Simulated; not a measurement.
**Na started midway between two neighbours in zincblende AlN, 65 atoms, charge 0**

All numbers come from an electronic-structure code (PAW, plane waves, no spin–orbit coupling) at the single k point (¼, ¼, ¼) without its symmetry partners. The atoms were relaxed with PBEsol in a fixed cell; other functionals are single points on those atoms unless said otherwise. The valence top and gap of the host come from its small cell on a dense mesh, with the band extrema sought between the mesh points, lined up by the mean potential, PBEsol gap 3.19 eV, HSE06 gap 4.55 eV.

Cell: a = 8.755 Å, b = 8.755 Å, c = 8.755 Å, α = 90.00°, β = 90.00°, γ = 90.00°.

Nearest atoms after relaxation, from the placed atom (for vacancies from the middle of the vacant sites): N at 1.91 Å, Al at 2.02 Å, N at 2.34 Å, N at 2.35 Å, N at 2.35 Å, Al at 2.67 Å, Al at 2.67 Å, Al at 2.68 Å.

Chemical potentials μ are those of reference phases of the elements at zero temperature by the same functional (the usual solids, diamond for C, grey Sn, and the molecules H2, N2, O2, F2, Cl2, Br2 and S8).

| functional | E(defect) − E(host) − Σ nμ + q·E_VBM (eV) | monopole (eV) | alignment (eV) | formation energy at E_F = VBM (eV) | moment (μB) | wall time, shared host |
| --- | --- | --- | --- | --- | --- | --- |
| PBEsol | 8.80 | 0.00 | 0.00 | 8.80 | 1.0 | 26 s (relaxation) |
| HSE06 | 9.45 | 0.00 | 0.00 | 9.45 | 1.0 | 100 s |

HSE06 one-electron levels near the gap (the ten most localised at most), from the host's valence top:

| level (eV) | spin | filling | atoms sharing it | element of the atom with most weight |
| --- | --- | --- | --- | --- |
| -0.09 | up | 1.00 | 30.6 | spread |
| -0.09 | up | 1.00 | 30.8 | spread |
| -0.09 | down | 1.00 | 30.8 | spread |
| 0.13 | up | 1.00 | 12.8 | N |
| 0.13 | up | 1.00 | 12.9 | N |
| 0.14 | down | 1.00 | 13.2 | N |
| 0.14 | down | 1.00 | 13.2 | N |
| 1.39 | up | 1.00 | 3.0 | N |
| 1.40 | down | 1.00 | 3.0 | N |
| 4.17 | up | 1.00 | 13.8 | Al |

The charge may sit partly in a band of the host, at the cell's one k point and not at the band edge; then the formation energy is too high and the charge correction doesn't apply as it stands.

All elements are taken at their own reference at once; growth conditions shift these energies, within the limits that competing phases set.

One k point and a cell of this size can leave errors of several tenths of an eV in such numbers.

Hardware used for the timed runs behind this: 7 to 8 threads of Arm Neoverse V2 or Intel Xeon 6975P-C (where recorded). Some machines were shared, and the program was a development build.
